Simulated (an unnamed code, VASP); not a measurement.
One calculation of ZrB2, two programs

The input POSCAR:

```
ZrB2
1.0
    3.6593290853     -2.0751441759      0.0000000000
    3.6593290853      2.0751441759      0.0000000000
    0.0000000000      0.0000000000      4.0415697796
Zr B
2 4
Direct
    0.7800000000      0.2200000000      0.7500000000
    0.2200000000      0.7800000000      0.2500000000
    0.8900000000      0.4500000000      0.2500000000
    0.5500000000      0.1100000000      0.2500000000
    0.4500000000      0.8900000000      0.7500000000
    0.1100000000      0.5500000000      0.7500000000
```

File INCAR.step1:

```
  ALGO = Normal
  EDIFF = 1E-4
  ENCUT = 520
  GGA = PE
  ISMEAR = 0
  LASPH = True
  LCHARG = False
  LREAL = False
  LWAVE = True
  NBANDS = 27
  NELM = 100
  PREC = Accurate
  SIGMA = 0.1
```

The input INCAR.step2:

```
  ALGO = Normal
  EDIFF = 1E-6
  ENCUT = 520
  ISIF = 2
  ISMEAR = 0
  ISTART = 1
  LASPH = True
  LCHARG = True
  LELF = True
  LMIXTAU = True
  LREAL = False
  LVHAR = True
  LWAVE = False
  METAGGA = R2SCAN
  NBANDS = 27
  NELM = 100
  PREC = Accurate
  SIGMA = 0.1
```

Contents of KPOINTS:

```
k-points
0
Gamma
  6 6 4
```

Input for the unnamed code:

```yaml
crystal:
  lattice:
    - [3.6593290853, -2.0751441759, 0.0]
    - [3.6593290853, 2.0751441759, 0.0]
    - [0.0, 0.0, 4.0415697796]
  atoms:
    - { symbol: Zr, position: [0.78, 0.22, 0.75] }
    - { symbol: Zr, position: [0.22, 0.78, 0.25] }
    - { symbol: B, position: [0.89, 0.45, 0.25] }
    - { symbol: B, position: [0.55, 0.11, 0.25] }
    - { symbol: B, position: [0.45, 0.89, 0.75] }
    - { symbol: B, position: [0.11, 0.55, 0.75] }
basis:
  ecutwfc: 500
kpoints:
  mp_grid: { grid: [6, 6, 4] }
hamiltonian:
  xc: r2scan
scf:
  occupations: { method: gaussian, width: 0.1 }
  lower_state_search: "off"
output:
  forces: true
  stress: true
  eigenvalues: true
```

Alike in both runs: task single point; functional r2SCAN; k mesh 6 × 6 × 4; occupations gaussian, width 0.1 eV; no spin polarisation.

|  | VASP | unnamed code |
| --- | --- | --- |
| version | VASP 6.6.1 | unnamed code |
| potentials or method | VASP PAW PBE potentials, release 64 (Zr_sv, B) | scalar-relativistic, plane waves, PAW |
| plane-wave cutoff (eV) | 520 | 500 |
| valence electrons in the cell | 36 | 36 |

The unnamed code gave:

* gap on the k mesh at the Fermi level (eV): none
* rms of the force components (eV/Å): 1.214

Problem. What did VASP give for the same quantities?

Solution. gap on the k mesh at the Fermi level (eV): none; rms of the force components (eV/Å): 1.217.

Atom by atom the forces differ by 0.005 eV/Å (rms over components). A gap of «none» marks a metal or a gap that the smearing closes.

Caveats: the k mesh is coarse (spacing up to 0.39 Å⁻¹), so the values aren't converged; the PAW data sets were made with another functional, which shifts forces and pressure a little (VASP).

Run times:

- unnamed code: 16 s of wall time on 1 thread (processor not recorded), started by `dft run input.yaml --threads 1 --pin off --max-ram 2560MiB --backend cpu --events-out ev --progress --plain --runs-dir out`.

Each run was timed once on a host shared with other jobs, which can slow it. A run may also have computed things that aren't shown. The unnamed code was a development build. These times show the scale of the cost.
